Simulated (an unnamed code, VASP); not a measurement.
# B36HN35 (V_N-H): VASP beside the unnamed code

Wanted: the spread between two codes on one cell, functional and k mesh. The cell is taken from a series of runs on this material, whose earlier steps may have relaxed, scaled, displaced or heated it; both programs get it as it stands.

Calculated with the unnamed code; plane waves, with VASP 6.6.1 beside it; PBEsol.

## 1. The starting structure

The cell holds 72 atoms: 36 B, 35 N and 1 H. Cell: a = 7.649 Å, b = 7.649 Å, c = 10.199 Å, α = 60.0°, β = 60.0°, γ = 60.0°. It derives from BN (BN (F-43m)). Nearest the centre at fractional (0.417, 0.417, 0.562): H72 at 0.44 Å, B19 at 1.69 Å, B31 at 1.72 Å, B23 at 1.73 Å, B20 at 1.74 Å, N62 at 2.52 Å, N52 at 2.52 Å, N65 at 2.52 Å. The cell carries charge +1.

Structure file:

```cif
data_structure
_symmetry_space_group_name_H-M 'P 1'
_symmetry_Int_Tables_number 1
_cell_length_a 7.6490
_cell_length_b 7.6490
_cell_length_c 10.1987
_cell_angle_alpha 60.000
_cell_angle_beta 60.000
_cell_angle_gamma 60.000
_cell_volume 421.94
loop_
_atom_site_label
_atom_site_type_symbol
_atom_site_fract_x
_atom_site_fract_y
_atom_site_fract_z
_atom_site_occupancy
B1 B 0.99938 0.00115 0.00016 1
B2 B 0.99899 0.00076 0.25029 1
B3 B 0.00099 0.00276 0.49881 1
B4 B 0.99927 0.00105 0.75073 1
B5 B 0.99829 0.33365 0.00225 1
B6 B 0.00030 0.33437 0.24999 1
B7 B 0.00032 0.33429 0.49933 1
B8 B 0.00040 0.33350 0.74923 1
B9 B 0.99899 0.66838 0.00082 1
B10 B 0.99954 0.66826 0.24972 1
B11 B 0.00017 0.66665 0.49923 1
B12 B 0.00012 0.66823 0.75088 1
B13 B 0.33188 0.00006 0.00225 1
B14 B 0.33260 0.00207 0.24999 1
B15 B 0.33252 0.00209 0.49933 1
B16 B 0.33173 0.00218 0.74923 1
B17 B 0.33171 0.33349 0.00386 1
B18 B 0.33283 0.33460 0.24819 1
B19 B 0.32555 0.32732 0.49457 1
B20 B 0.32574 0.32751 0.77116 1
B21 B 0.33260 0.66852 0.00003 1
B22 B 0.33201 0.66661 0.25063 1
B23 B 0.32700 0.69343 0.49554 1
B24 B 0.33174 0.66898 0.75138 1
B25 B 0.66661 0.00076 0.00082 1
B26 B 0.66649 0.00132 0.24972 1
B27 B 0.66487 0.00194 0.49923 1
B28 B 0.66645 0.00190 0.75088 1
B29 B 0.66675 0.33437 0.00003 1
B30 B 0.66484 0.33378 0.25063 1
B31 B 0.69166 0.32877 0.49554 1
B32 B 0.66721 0.33351 0.75138 1
B33 B 0.66645 0.66822 0.00028 1
B34 B 0.66645 0.66822 0.25083 1
B35 B 0.66743 0.66921 0.49942 1
B36 B 0.66660 0.66837 0.75006 1
N37 N 0.08309 0.08487 0.06271 1
N38 N 0.08275 0.08452 0.31275 1
N39 N 0.08263 0.08440 0.56262 1
N40 N 0.08326 0.08503 0.81235 1
N41 N 0.08228 0.41825 0.06319 1
N42 N 0.08251 0.41798 0.31230 1
N43 N 0.08061 0.41728 0.56185 1
N44 N 0.08663 0.41856 0.81014 1
N45 N 0.08317 0.75168 0.06265 1
N46 N 0.08324 0.75115 0.31269 1
N47 N 0.08581 0.74760 0.56344 1
N48 N 0.08318 0.75160 0.81302 1
N49 N 0.41647 0.08406 0.06319 1
N50 N 0.41620 0.08428 0.31230 1
N51 N 0.41551 0.08238 0.56185 1
N52 N 0.41678 0.08840 0.81014 1
N53 N 0.41659 0.41836 0.06203 1
N54 N 0.41607 0.41785 0.30978 1
N55 N 0.41640 0.41817 0.81312 1
N56 N 0.41652 0.75215 0.06254 1
N57 N 0.41679 0.74795 0.31502 1
N58 N 0.41719 0.75096 0.56324 1
N59 N 0.41667 0.75229 0.81249 1
N60 N 0.74991 0.08494 0.06265 1
N61 N 0.74938 0.08501 0.31269 1
N62 N 0.74583 0.08758 0.56344 1
N63 N 0.74982 0.08495 0.81302 1
N64 N 0.75037 0.41829 0.06254 1
N65 N 0.74618 0.41856 0.31502 1
N66 N 0.74918 0.41896 0.56324 1
N67 N 0.75052 0.41844 0.81249 1
N68 N 0.74945 0.75123 0.06356 1
N69 N 0.74982 0.75159 0.31286 1
N70 N 0.75039 0.75216 0.56248 1
N71 N 0.75040 0.75217 0.81237 1
H72 H 0.39231 0.39409 0.54450 1
```

## 2. The unnamed code: single point, PBEsol, pair 1

The unnamed code runs on its default PAW (the set named soft_2) files.

With cell and atoms fixed, the geometry can't cause a difference; cores, projectors, grids and the points listed under the comparison can.

Contents of input.yaml:

```yaml
crystal:
  checkpoint: "../qp1_M1.relax.run"
  host: checkpoint
total_charge: 1
basis:
  ecutwfc: 420
  xc_grid: 2
hamiltonian:
  xc: pbesol
kpoints:
  mp_grid: { grid: [2, 2, 2], shift: [0.5, 0.5, 0.5] }
magnetization:
  spin_polarized: true
  initial_magnetization: 1
  spin_locking: { lock_magnetization: hard }
scf:
  occupations: { method: fermi_dirac, width: 0.01 }
  max_iter: 80
output:
  forces: true
  eigenvalues: true
  charged_corrections:
    epsilon: 4.63
    static_epsilon: 6.91
    defect_position: [0.416667, 0.416667, 0.5625]
  eigenstates: { localisation: true }
  populations: true
  efg: {}
checkpoint:
  read: "../qp1_M1.relax.run"
  write: "../qp1_M1.point.run"
  compress: false
  write_wavefunctions: false
  write_every: 100000
```

On the command line:

```console
dft run input.yaml --threads 2 --pin off --max-ram 3768MiB --backend cpu --events-out ev --progress --plain --runs-dir out
```

Numbers of over 12 decimals in the logs are rounded to 6 here.

Log:

```text
Warning: at least one further symmetry operation maps every atom of the structure, as the run holds it, onto an atom to within 2.48e-5 (fractional), and is not used: no operation is sought that the atoms, as the run holds them, miss by more than 2.00e-5, twice crystal.symmetry.tolerance (1.0e-5). The run uses 1 unitary operations. The run imposes no operation that its atoms and lattice do not hold. Figures that only  [...]
crystal.checkpoint: the structure is that of <dir>, a `relax` run, at its step 19: its result, under pbesol at a charge of 1 e; 72 atoms read, 0 with a starting moment; crystal.structure_sha256 for this input is
Engine: dft, x86_64-unknown-linux-gnu
Pseudopotentials: kind: paw
Pseudopotential: B, paw, valence charge 3, recommended cutoff 420 eV (normal), B.paw
Pseudopotential: N, paw, valence charge 5, recommended cutoff 420 eV (normal), N.paw
Pseudopotential: H, paw, valence charge 1, recommended cutoff 420 eV (normal), H.paw
Functional definition: PBEsol
  exchange = pbesol_x
  correlation = pbesol_c
Crystal: 72 atoms, lattice volume = 421.935 Å³
Basis set: ecut = 420 eV, 8255 PW (Γ), exchange–correlation on 108×108×144 points (8 copies of the dense FFT grid, shifted against one another)
Bands: 214, of which v1, the nominal top of the filled ones, is band 142 counted from 1 (141 counted from 0)
Symmetry: 1 space group operations
Space group: P1 (ITA 1), of the structure as read, at distance tolerance 7.5e-5 Å
Magnetic group: BNS 1.1 (UNI 1), of the structure as read, at distance tolerance 7.5e-5 Å
k-points: 4 of 8 (time reversal used)
Non-local potential: B, projectors of the file, l = 0: 2, l = 1: 2, l = 2: 1
Non-local potential: N, projectors of the file, l = 0: 2, l = 1: 2, l = 2: 1
Non-local potential: H, projectors of the file, l = 0: 2, l = 1: 1
PAW form: soft (Blöchl's): semilocal exchange-correlation on the pseudo side does not see the compensation charge
PAW frozen core: B, regenerated for the run's functional, and the local potential with it (the file was generated under x = pbe(κ = 0.804, μ = 0.219515), c = pbe(β = 0.066725))
PAW frozen core: N, regenerated for the run's functional, and the local potential with it (the file was generated under x = pbe(κ = 0.804, μ = 0.219515), c = pbe(β = 0.066725))
PAW one-centre angular grid: B, 110 points (default); XC on 64 Gauss nodes
PAW one-centre angular grid: N, 110 points (default); XC on 64 Gauss nodes
PAW one-centre angular grid: H, 110 points (default); XC on 64 Gauss nodes
Initial density: read from a saved state, or passed on in memory by an earlier SCF of this step, an earlier step, the calling program or the single point that the run made first
Starting moments: Σ|m| = 1 μB on 72 of 72 sites; this step starts from the density that it was given
Initial wavefunctions: pseudopotential atomic-orbital guess — the wavefunctions supplied were not used: k-point sampling differs
Functional: x = pbesol(κ = 0.804, μ = 0.123457), c = pbesol(β = 0.046)
iter 1 solved again at ethr=1.04e-5 eV; its pass at ethr=3.10e-3 eV (dr2=2.93e-2 eV) is discarded
SCF iter   1: F=—  HF=-18861.241111 eV  |F-HF|=—  |Δ(HF+E_count)|=         —  Δρ=1.92e-3 (↑1.92e-3 ↓1.74e-3)  dr2=3.00e-2  dr2_m=5.21e-4  M=1.000 μB ∫|m|=1.069 μB  β_m=0.30  ethr=1.04e-5  ⟨swp⟩=9.8  Hψ=11728  notcnv=0  defer=3
preconditioner: auto → Resta (q_TF=auto, 2.553 Å⁻¹)  ε∞=4.0  [insulator: Δε(μ)=0.858 eV  Ē_g=17.548 eV  σ=0.010 eV  W_gap=1.00  n_scr=120 (ndim 8)  ℏωp=30.4 eV  f_vac=0.000  D(μ)=0.00/eV (n_scr^D=0)  ε∞_Penn≈4.0]
spin=Collinear: Resta preconditioning applied to the charge; magnetization (m = ρ↑ − ρ↓) channel mixes plain (no charge-response kernel on spin).
SCF iter   2: F=—  HF=-18861.236681 eV  |F-HF|=—  |Δ(HF+E_count)|=   4.43e-3  Δρ=1.30e-3 (↑1.30e-3 ↓1.18e-3)  dr2=1.22e-2  dr2_m=2.81e-4  M=1.000 μB ∫|m|=1.069 μB  β_m=0.55  ethr=1.04e-5  ⟨swp⟩=2.2  Hψ=2292  notcnv=0
SCF iter   3: F=—  HF=-18861.234355 eV  |F-HF|=—  |Δ(HF+E_count)|=   2.33e-3  Δρ=2.98e-4 (↑2.98e-4 ↓2.74e-4)  dr2=6.63e-4  dr2_m=2.15e-5  M=1.000 μB ∫|m|=1.068 μB  β_m=0.65  ethr=4.31e-6  ⟨swp⟩=3.4  Hψ=3196  notcnv=0
SCF iter   4: F=—  HF=-18861.234295 eV  |F-HF|=—  |Δ(HF+E_count)|=   6.03e-5  Δρ=4.06e-5 (↑3.87e-5 ↓4.06e-5)  dr2=1.39e-5  dr2_m=5.55e-7  M=1.000 μB ∫|m|=1.068 μB  β_m=0.81  ethr=2.34e-7  ⟨swp⟩=2.9  Hψ=2728  notcnv=0
[...]
k-point 1 ↑: bands = [... 138 lower, 10.0512, 10.3424, 10.6469, 13.7250, 15.0107, 15.3342, 15.9558, 16.6160, ... 68 higher]
  k-point 2 ↑: bands = [... 138 lower, 9.9475, 10.3107, 10.4510, 13.8388, 14.6871, 15.0572, 16.1141, 17.1444, ... 68 higher]
  k-point 3 ↓: bands = [... 138 lower, 9.9683, 10.3196, 10.4685, 14.5193, 15.1323, 15.4740, 16.1752, 17.1805, ... 68 higher]
--- Löwdin populations: 72 sites ---
  site symbol       q [e]    m [muB]
     0      B      2.6938     0.0003
     1      N      5.2607     0.0001
     2      B      2.6931     0.0005
     3      N      5.2615     0.0003
     4      B      2.6783     0.0081
     5      N      5.2638     0.0011
     6      B      2.6939     0.0006
     7      N      5.2597    -0.0001
     8      B      2.6861     0.0032
     9      N      5.2603     0.0011
    10      B      2.6842     0.0045
    11      N      5.2632     0.0006
    12      B      2.6889     0.0174
    13      N      5.2471     0.0117
    14      B      2.6890    -0.0003
    15      N      5.2535    -0.0027
    16      B      2.6940     0.0004
    17      N      5.2601    -0.0000
    18      B      2.6935     0.0004
    19      N      5.2599    -0.0001
    20      B      2.6895    -0.0005
    21      N      5.2525    -0.0022
    22      B      2.6930     0.0041
    23      N      5.2614     0.0009
[...]
64      N      5.2608     0.0002
    65      B      2.6918     0.0042
    66      N      5.2618     0.0010
    67      B      2.6874     0.0034
    68      N      5.2602    -0.0009
    69      B      2.6963     0.0004
    70      N      5.2618     0.0007
    71      H      0.9359     0.0196
  spilling = 0.003505 (of n_electrons = 283.000000)
```

It took 2.3 min on 2 threads of AMD EPYC 7R43 (Zen 3), shared host.

## 3. VASP: single point, PBEsol, pair 1

The same cell, functional, mesh and smearing now go to VASP, with its own data sets.

Lines of VASP's logs that name or quote its potential files are left out.

Contents of INCAR:

```
SYSTEM = B36HN35
PREC = Accurate
ENCUT = 520
EDIFF = 1E-06
NELM = 200
ISMEAR = -1
SIGMA = 0.01
LREAL = Auto
ALGO = Normal
GGA = PS
NELECT = 283
NBANDS = 192
ISPIN = 2
MAGMOM = 0 0 0 0 0 0 0.01 0 0 0 0 0 0 0 0.01 0 0 0 0.05 0.04 -0 0 0.05 0 0 0 0 0 -0 0 0.05 0 0 0 0 0 -0 0 0 -0 0 0 0.01 -0 -0 -0 -0 0 0 0 0.01 -0 0 0.01 0.01 0 -0 0.01 -0 -0 -0 -0 0 0 -0 0.01 -0 0 0 -0 0 0.05
LORBIT = 11
LWAVE = .FALSE.
LCHARG = .FALSE.
ISIF = 2
ISYM = 0
NUPDOWN = 1
LASPH = .TRUE.
GGA_COMPAT = .FALSE.
KPAR = 4
```

Contents of POSCAR:

```
B36HN35
1.0
    0.0000000000      5.4086931000      5.4086931000
    5.4086931000      0.0000000000      5.4086931000
    7.2115908000      7.2115908000      0.0000000000
B N H
36 35 1
Direct
    0.9993780088      0.0011507993      0.0001626033
    0.9989890482      0.0007618387      0.2502860251
    0.0009906271      0.0027634176      0.4988101481
    0.9992729407      0.0010457312      0.7507323492
    0.9982854798      0.3336513010      0.0022503711
    0.0002951897      0.3343730488      0.2499937076
    0.0003150699      0.3342896773      0.4993323510
    0.0004043287      0.3335021528      0.7492280576
    0.9989874386      0.6683826431      0.0008212400
    0.9995423414      0.6682600115      0.2497180840
    0.0001685643      0.6666462219      0.4992328691
    0.0001238103      0.6682273644      0.7508802729
    0.3318785105      0.0000582704      0.0022503711
    0.3326002582      0.0020679802      0.2499937076
    0.3325168867      0.0020878604      0.4993323510
    0.3317293623      0.0021771193      0.7492280576
    0.3317128883      0.3334856789      0.0038623365
    0.3328284920      0.3346012826      0.2481949188
    0.3255456848      0.3273184754      0.4945723422
    0.3257354812      0.3275082717      0.7711610035
    0.3325959942      0.6685230768      0.0000317223
    0.3320068720      0.6666099931      0.2506279077
    0.3269955085      0.6934312026      0.4955367332
    0.3317397770      0.6689800398      0.7513751905
    0.6666098525      0.0007602291      0.0008212400
    0.6664872210      0.0013151320      0.2497180840
    0.6648734314      0.0019413548      0.4992328691
    0.6664545739      0.0018966009      0.7508802729
    0.6667502862      0.3343687847      0.0000317223
    0.6648372026      0.3337796625      0.2506279077
    0.6916584121      0.3287682991      0.4955367332
    0.6672072492      0.3335125675      0.7513751905
    0.6664514579      0.6682242484      0.0002791958
    0.6664480746      0.6682208651      0.2508270645
    0.6674329730      0.6692057635      0.4994157847
    0.6665964736      0.6683692641      0.7500608941
    0.0830924029      0.0848651934      0.0627139596
    0.0827495957      0.0845223863      0.3127540393
    0.0826259610      0.0843987515      0.5626210810
    0.0832616311      0.0850344216      0.8123489613
    0.0822837114      0.4182466562      0.0631895663
    0.0825067339      0.4179756893      0.3123032859
    0.0806112962      0.4172806641      0.5618494614
    0.0866270964      0.4185551428      0.8101419260
    0.0831706203      0.7516788658      0.0626528038
    0.0832390833      0.7511531964      0.3126879375
    0.0858050848      0.7476049421      0.5634418038
    0.0831790894      0.7515975524      0.8130173452
    0.4164738656      0.0840565020      0.0631895663
    0.4162028987      0.0842795245      0.3123032859
    0.4155078736      0.0823840868      0.5618494614
    0.4167823522      0.0883998870      0.8101419260
    0.4165857709      0.4183585615      0.0620303198
    0.4160723109      0.4178451014      0.3097811263
    0.4163983042      0.4181710947      0.8131201186
    0.4165203958      0.7521460557      0.0625359461
    0.4167862000      0.7479490360      0.3150239190
    0.4171878563      0.7509573235      0.5632370844
    0.4166710661      0.7522911634      0.8124936781
    0.7499060752      0.0849434109      0.0626528038
    0.7493804058      0.0850118738      0.3126879375
    0.7458321515      0.0875778753      0.5634418038
    0.7498247618      0.0849518800      0.8130173452
    0.7503732652      0.4182931863      0.0625359461
    0.7461762455      0.4185589905      0.3150239190
    0.7491845330      0.4189606468      0.5632370844
    0.7505183728      0.4184438566      0.8124936781
    0.7494525590      0.7512253496      0.0635565445
    0.7498197658      0.7515925563      0.3128554824
    0.7503855890      0.7521583795      0.5624849185
    0.7504001425      0.7521729330      0.8123658758
    0.3923139039      0.3940866944      0.5445000393
```

Contents of KPOINTS:

```
Points of the shifted mesh
8
Reciprocal
 0.2500000000  0.2500000000  0.2500000000 1
 0.2500000000  0.2500000000  0.7500000000 1
 0.2500000000  0.7500000000  0.2500000000 1
 0.2500000000  0.7500000000  0.7500000000 1
 0.7500000000  0.2500000000  0.2500000000 1
 0.7500000000  0.2500000000  0.7500000000 1
 0.7500000000  0.7500000000  0.2500000000 1
 0.7500000000  0.7500000000  0.7500000000 1
```

PAW data sets: B, N and H (PBE family, release 64).

On the command line:

```console
mpirun -np 8 vasp_std
```

Log:

```text
[banner, memory and clock lines left out]
running    8 mpi-ranks, on    1 nodes
[...]
|                                                                             |
|           W    W    AA    RRRRR   N    N  II  N    N   GGGG   !!!           |
|           W    W   A  A   R    R  NN   N  II  NN   N  G    G  !!!           |
|           W    W  A    A  R    R  N N  N  II  N N  N  G       !!!           |
|           W WW W  AAAAAA  RRRRR   N  N N  II  N  N N  G  GGG   !            |
|           WW  WW  A    A  R   R   N   NN  II  N   NN  G    G                |
|           W    W  A    A  R    R  N    N  II  N    N   GGGG   !!!           |
|                                                                             |
|     For optimal performance we recommend to set                             |
|       NCORE = 2 up to number-of-cores-per-socket                            |
|     NCORE specifies how many cores store one orbital (NPAR=cpu/NCORE).      |
|     This setting can greatly improve the performance of VASP for DFT.       |
[...]
DAV:   5    -0.690940228600E+03   -0.18389E-01   -0.18370E-01  7488   0.987E-01BRMIX: very serious problems
 the old and the new charge density differ
 old charge density:   284.00000 new  283.00000
BRMIX: very serious problems
 the old and the new charge density differ
 old charge density:   284.00000 new  283.00000
BRMIX: very serious problems
 the old and the new charge density differ
 old charge density:   284.00000 new  283.00000
BRMIX: very serious problems
 the old and the new charge density differ
 old charge density:   284.00000 new  283.00000
    0.393E+01
DAV:   6    -0.660996292626E+03    0.29944E+02   -0.85573E+01  7160   0.191E+01    0.192E+01
DAV:   7    -0.658084519457E+03    0.29118E+01   -0.52328E+00  7400   0.541E+00    0.111E+01
DAV:   8    -0.657388547838E+03    0.69597E+00   -0.15003E+00  7128   0.274E+00    0.133E+00
DAV:   9    -0.657365142630E+03    0.23405E-01   -0.10137E-01  7312   0.808E-01    0.608E-01
[...]
DAV:  14    -0.657364875670E+03   -0.70889E-05   -0.11338E-05  7352   0.984E-03    0.117E-02
DAV:  15    -0.657364878106E+03   -0.24359E-05   -0.16310E-06  4960   0.369E-03    0.469E-03
DAV:  16    -0.657364878623E+03   -0.51753E-06   -0.45565E-07  4208   0.180E-03
   1 F= -.65736488E+03 E0= -.65736488E+03  d E =-.461256E-11  mag=     1.0000
```

Parts of OUTCAR (step 3):

```text
  FREE ENERGIE OF THE ION-ELECTRON SYSTEM (eV)
  ---------------------------------------------------
  free  energy   TOTEN  =      -657.3648786232 eV

  energy  without entropy=     -657.3648786232  energy(sigma->0) =     -657.36487862

 magnetization (x)
# of ion       s       p       d       tot
------------------------------------------
    1        0.000   0.000   0.000   0.000
    2        0.000   0.000   0.000   0.000
    3        0.002   0.003   0.000   0.005
    4        0.000   0.001   0.000   0.001
    5        0.001   0.001   0.000   0.002
    6        0.001   0.002   0.000   0.002
    7        0.003   0.010   0.000   0.013
    8        0.000   0.000   0.000   0.000
    9        0.000   0.000   0.000   0.000
   10        0.000   0.000   0.000   0.000
   11       -0.000   0.000   0.000   0.000
   12        0.001   0.003   0.000   0.004
   13        0.001   0.001   0.000   0.002
[...]
--------------------------------------------------
tot          0.129   0.510   0.000   0.639

[... 1 further part left out ...]
```

The run ends at a pressure of -2.41 GPa, with forces up to 0.26 eV/Å.

## 4. Side by side

Known differences besides the potentials themselves: VASP starts from the moments at which the unnamed code ended; the cutoff is 420 eV in the unnamed code and 520 eV in VASP (PREC = Accurate, projectors in real space); the unnamed code makes its cores anew for this functional, VASP keeps those of its PBE data sets; site moments are counted in spheres of each program's own size. Total energies have different zeros and are not compared.

Compared:

```csv
quantity,unnamed code,VASP,difference
"total moment, fixed by the input (μB)",1.00,1.00,0.00
moment on B19 (μB),0.05,0.17,-0.12
moment on B23 (μB),0.05,0.10,-0.05
moment on B31 (μB),0.05,0.10,-0.05
moment on B20 (μB),0.04,0.08,-0.04
moment on H72 (μB),0.05,0.06,0.00
```

Forces on 10 of the 72 atoms, those with the largest forces and the largest differences (eV/Å; atoms numbered as in POSCAR):

```csv
atom,"unnamed code x, y, z","VASP x, y, z"
B3,"0.031, 0.031, -0.200","0.030, 0.031, -0.209"
B17,"-0.120, -0.120, 0.191","-0.124, -0.123, 0.192"
B19,"-0.046, -0.046, 0.156","-0.040, -0.042, 0.163"
B20,"0.101, 0.102, 0.044","0.088, 0.088, 0.052"
B23,"0.057, -0.034, 0.072","0.043, -0.025, 0.057"
B31,"-0.034, 0.057, 0.071","-0.025, 0.043, 0.057"
N44,"0.013, -0.112, -0.132","0.015, -0.120, -0.138"
N52,"-0.112, 0.013, -0.132","-0.120, 0.016, -0.138"
N54,"-0.002, -0.002, -0.266","-0.001, 0.000, -0.263"
N55,"0.121, 0.121, 0.104","0.124, 0.125, 0.113"
```

The forces differ by 3.9 meV/Å r.m.s., which is 6.2 % of the r.m.s. force of 0.063 eV/Å (both taken over all components). The cell carries a charge of +1 e against a uniform background, so its pressure also hangs on how the neutralising background is counted, and in a defect's cell a gap may be the spacing between its levels. The two runs ended with unlike total or site moments, perhaps in different magnetic states; the other differences may follow from that, so they don't measure the programs' precision.

(Continued in part 2 of 2.)

[Lines on the potential files, build, host, timing and source positions are cut from VASP's logs without a mark.]

[Logs are printed without paths, hosts, clocks, repeated set-up lines and the standing remarks that a program may print on its own settings, such as how far it seeks lower states.]

[Hosts, paths, dates, database ids (printed as entryN), source tags and the programs' standing remarks are cut or masked in the printed files.]

[VASP runs that did not converge can be left out without a line of their own.]
